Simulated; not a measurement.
**SbRh: all-electron results**

```
CELL_PARAMETERS angstrom
0.00000 2.95219 2.95219
2.95219 0.00000 2.95219
2.95219 2.95219 0.00000
ATOMIC_POSITIONS crystal
Rh 0.00000 0.00000 0.00000
Sb 0.25000 0.25000 0.25000
```

Atom numbers follow the list: Rh1, Sb2.

The cell was built from the zincblende type and relaxed in the same program, and has space group F-43m; it needn't be a known or the stable phase.

No spin–orbit coupling, which matters for the heavy atoms here.

Levels of theory: DFT, PBE, all-electron LAPW, scalar-relativistic; DFT, PBE, PAW with the program's default frozen-core files, scalar-relativistic.

For LAPW: a Γ-centred 11×11×11 k mesh, Fermi–Dirac smearing of 0.08 eV, basis error target 0.25 meV/atom, no spin polarisation. PAW takes a cutoff of 420 eV at this cell. The runs share mesh, smearing and spin set-up. Values come from LAPW unless marked.

- Band gap: none: bands cross the Fermi level, a metal
- Density of states at the Fermi level (0.2 eV bin): 1.25 states/eV per cell
- Löwdin charges (with 0.14 e of the cell spilling out of the atomic basis, so their sizes and signs hang on that basis): Rh1 -0.09, Sb2 0.23 e
- Bader charges (from the PAW run): Rh1 -0.52, Sb2 +0.52 e
- Volume per atom: 25.73 Å³
- Pressure at this cell: 0.1 kbar

Of two timed runs behind this (inputs of 2 atoms), the shorter took 15 s of wall time and the longer 24 s, on one thread (processor not recorded). Launch command: `dft run input.yaml --threads 1 --pin off --max-ram 2048MiB --backend cpu --events-out ev --progress --plain --runs-dir out`. The program was a development build.
